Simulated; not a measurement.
## Relaxing titanium (beta-Sn type)

Computed with an electronic-structure code, DFT, PBEsol, plane waves (420 eV) with PAW, scalar-relativistic. (PAW data from PBE, frozen cores regenerated.)

k-point mesh 13×13×9, Fermi-Dirac smearing 0.1 eV, no spin polarisation. Cell and atoms relax.

Starting structure:

```
Ti
1.0
    -2.57022    2.57022    1.40334
     2.57022   -2.57022    1.40334
     2.57022    2.57022   -1.40334
Ti
2
Direct
  0.00000 0.00000 0.00000
  0.75000 0.25000 0.50000
```

Question: What cell does the relaxation end in?

Answer: P6_3/mmc with a = 2.901 Å, c = 4.594 Å (c/a = 1.583); 16.74 Å³ per atom against 18.54 at the start (-9.7 %).

The cell has left the beta-Sn structure type; it ends in P6_3/mmc.

Question: How much energy does the relaxation gain?

Answer: 470.0 meV per atom.

The k-point mesh keeps fewer symmetry operations than the starting structure has, so the cell can leave it.

Run time: the PBEsol relaxation behind this (2 atoms in its input) took 2.4 min on 2 threads of Arm Neoverse V2. The host was shared with other jobs. The program was a development build.
